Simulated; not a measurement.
Input

```yaml
crystal:
  lattice:
    - [-1.5256734033, 1.5256734033, 1.5256734033]
    - [1.5256734033, -1.5256734033, 1.5256734033]
    - [1.5256734033, 1.5256734033, -1.5256734033]
  atoms:
    - { symbol: Si, position: [0.0, 0.0, 0.0] }
hamiltonian:
  xc: rpbe
  pseudopotentials:
    kind: paw
    paw:
      Si: "pseudopotentials/Si.paw"
basis:
  ecutwfc: 420
  fft_grid_basis: typed
kpoints:
  mp_grid: { grid: [16, 16, 16], shift: [0, 0, 0] }
magnetization:
  spin_polarized: false
scf:
  occupations: { method: fermi_dirac, width: 0.1 }
  lower_state_search: "off"
output:
  stress: true
  write_density: true
  write_potential: true
  elf: true
  volumetric_format: npy
```

and its output:

```
Engine: dft, x86_64-unknown-linux-gnu
Pseudopotentials: kind: paw
Pseudopotential: Si, paw, valence charge 4, recommended cutoff 420 eV (normal) 
Functional definition: RPBE
  parameter kappa = 0.804
  parameter beta = 0.06672455060314922
  exchange = rpbe_x(kappa = kappa, mu = beta*pi^2/3)
  correlation = pbe_c(beta = beta)
Crystal: 1 atoms, lattice volume = 14.205 Å³
Basis set: ecut = 420 eV, 249 PW (Γ)
Bands: 6, of which v1, the nominal top of the filled ones, is band 2 counted from 1 (1 counted from 0)
Symmetry: 48 space group operations
Space group: Im-3m (ITA 229), of the structure as read, at distance tolerance 2.4e-5 Å
k-points: 145 of 4096
Non-local potential: Si, projectors of the file, l = 0: 2, l = 1: 2, l = 2: 2
PAW form: soft (Blöchl's): semilocal exchange-correlation on the pseudo side does not see the compensation charge
PAW frozen core: Si, regenerated for the run's functional, and the local potential with it (the file was generated under x = pbe(κ = 0.804, μ = 0.2195149727645171), c = pbe(β = 0.06672455060314922))
PAW one-centre angular grid: Si, 110 points (default); XC on 64 Gauss nodes
Initial density: superposition of atomic densities (neutral atoms: chi_scale 0, normalization atom), corrected by the library's trained network
Initial wavefunctions: pseudopotential atomic-orbital guess
Functional: x = rpbe, c = pbe(β = 0.06672455060314922)
SCF iter   1: F=—  HF=-638.347913 eV  |F-HF|=—  |Δ(HF+E_count)|=         —  Δρ=3.29e-3  dr2=1.30e-3  ethr=1.77e-3  ⟨swp⟩=5.0  Hψ=8217  notcnv=0
SCF iter   2: F=—  HF=-638.347666 eV  |F-HF|=—  |Δ(HF+E_count)|=   2.47e-4  Δρ=1.52e-3  dr2=2.60e-4  ethr=3.24e-5  ⟨swp⟩=1.1  Hψ=2043  notcnv=0
SCF iter   3: F=—  HF=-638.347630 eV  |F-HF|=—  |Δ(HF+E_count)|=   3.55e-5  Δρ=7.27e-5  dr2=3.55e-7  ethr=6.49e-6  ⟨swp⟩=2.0  Hψ=1139  notcnv=0
SCF iter   4: F=—  HF=-638.347631 eV  |F-HF|=—  |Δ(HF+E_count)|=   3.36e-7  Δρ=1.58e-5  dr2=2.51e-8  ethr=8.87e-9  ⟨swp⟩=2.4  Hψ=1172  notcnv=0
iter 5 did not close the SCF: its close was put off for the readings that it lacked (scf_convergence_deferred on its scf_iter line)
SCF iter   5: F=-638.347631 eV  HF=-638.347631 eV  |F-HF|=9.14e-11  |Δ(HF+E_count)|=   3.18e-9  Δρ=2.07e-6  dr2=4.36e-10  ethr=6.27e-10  ⟨swp⟩=2.0  Hψ=1082  notcnv=0
SCF iter   6: F=-638.347631 eV  HF=-638.347631 eV  |F-HF|=3.41e-13  |Δ(HF+E_count)|=  6.58e-11  Δρ=1.46e-7  dr2=2.21e-12  ethr=1.09e-11  ⟨swp⟩=3.7  Hψ=3300  notcnv=0
SCF 1 converged in 6 iterations: F = -638.347631 eV  dr2 = 2.21e-12
SCF converged after 6 iterations
Free energy (F): -638.347631 eV
Harris-Foulkes:  -638.347631 eV  (|F-HF|=3.41e-13)
Internal energy: -638.330207 eV  (E = F + TS)
E sigma→0 (E₀):  -638.338919 eV
Entropy (-TS):   -0.017424 eV (-17.424 meV/atom)
Fermi energy:    10.936657 eV
--- Per-component energies (eV) ---
  E_band       = 21.207485
  E_kinetic    = 41.313091
  E_local      = 3.903963  (includes V_loc(G=0)·N_el)
  E_nonlocal   = 24.850034
  E_hartree    = 0.338894
  E_xc         = -56.219722
  E_vxc        = -47.911125  (∫ρ·V_xc dr)
  E_paw        = -515.100907  (= ΣΔE_a)
  E_vpaw       = -1.626275  (= ΣTr[D̂ρ^β])
  E_aug_tail   = 0.000008  (compensation charges beyond the density's cutoff)
  E_ewald      = -137.391584
  E_core_change = -0.023983  (= ΣΔE_core)
  E_smearing   = -0.017424  (= −TS)
  E_closure    = 0.000000  (closes the sum)
  Σ components = -638.347631   (vs F -638.347631, Δ=0.00e0)
--- Stress (GPa, compression-positive) ---
        4.323283       0.000000       0.000000
        0.000000       4.323283       0.000000
        0.000000       0.000000       4.323283
  P = ⅓ Tr σ = 4.3233 GPa (43.233 kbar)
--- Band table (eV; the first three rows and the last of 145) ---
  k-point 0: bands = ["-3.5524", "22.8324", "22.8324", "22.8324", "23.6025", "23.6025"]
  k-point 1: bands = ["-3.4302", "21.1854", "21.6313", "22.6403", "23.1909", "24.4841"]
  k-point 2: bands = ["-3.0642", "18.6755", "20.3169", "22.1204", "22.2712", "24.3868"]
  k-point 144: bands = ["10.4461", "10.4461", "10.4461", "12.5079", "13.1738", "13.1738"]
```

Timing: the RPBE equation of state behind this took 0.56 s of wall time on 2 threads of AMD EPYC 9R45 (Zen 5). The host was shared, so the time is rough. The program was a development build.
